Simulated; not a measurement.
## What a trial cell of Ge3Rh relaxes into

Theory: DFT PBE, scalar-relativistic, plane waves, PAW. Cutoff 420 eV, Γ-centred k mesh, Gaussian smearing, no spin polarisation in the final step.

The start puts Ge3Rh on the BiF3 (D0_3) structure type (Fm-3m, No. 225), with Rh in place of Bi, Ge in place of F, at a guessed volume.

```
CELL_PARAMETERS angstrom
0.00000 3.35408 3.35408
3.35408 0.00000 3.35408
3.35408 3.35408 0.00000
ATOMIC_POSITIONS crystal
Ge 0.50000 0.50000 0.50000
Ge 0.25000 0.25000 0.25000
Ge 0.75000 0.75000 0.75000
Rh 0.00000 0.00000 0.00000
```

Cell and atoms relax at zero pressure; the relaxation can't lower the symmetry of the start. After a coarse first stage the cell is made exact in the group found at 0.06 Å.

Formation energies are uncorrected and refer to the elements' standard structures at the same level.

Problem. Which crystal results?

Solution. It keeps Fm-3m (No. 225). The result has the BiF3 (D0_3) structure. Conventional cell: a = 6.440 Å. Ge on Wyckoff site b (1 atom of the primitive cell) has 8 Ge at 2.79 Å and 6 Rh at 3.22 Å; Ge on Wyckoff site c (2 atoms of the primitive cell) has 4 Ge at 2.79 Å, 4 Rh at 2.79 Å and 6 Ge at 3.22 Å; Rh is coordinated by 8 Ge at 2.79 Å and 6 Ge at 3.22 Å.

```
Ge Rh
1.0
     0.00000    3.21997    3.21997
     3.21997    0.00000    3.21997
     3.21997    3.21997    0.00000
Ge Rh
3 1
Cartesian
  3.2200 3.2200 3.2200
  1.6100 1.6100 1.6100
  4.8300 4.8300 4.8300
  0.0000 0.0000 0.0000
```

Problem. What are its volume, energy, density and gap?

Solution. The volume per atom is 16.69 Å³, the density is 7.98 g/cm³ and the energy over the elements is 0.09 eV/atom. The gap on the 12×12×12 mesh is 0 eV (a metal).

The final run used a 12×12×12 mesh on its 4-atom cell and 0.10 eV smearing. For metals, differences of a few meV/atom aren't resolved. Symmetry constrained the relaxation, so the result can be a saddle point.

Cost: 4 runs of about 0.45 core-minutes in all, on Intel Xeon 6975P-C (Granite Rapids) (shared hosts).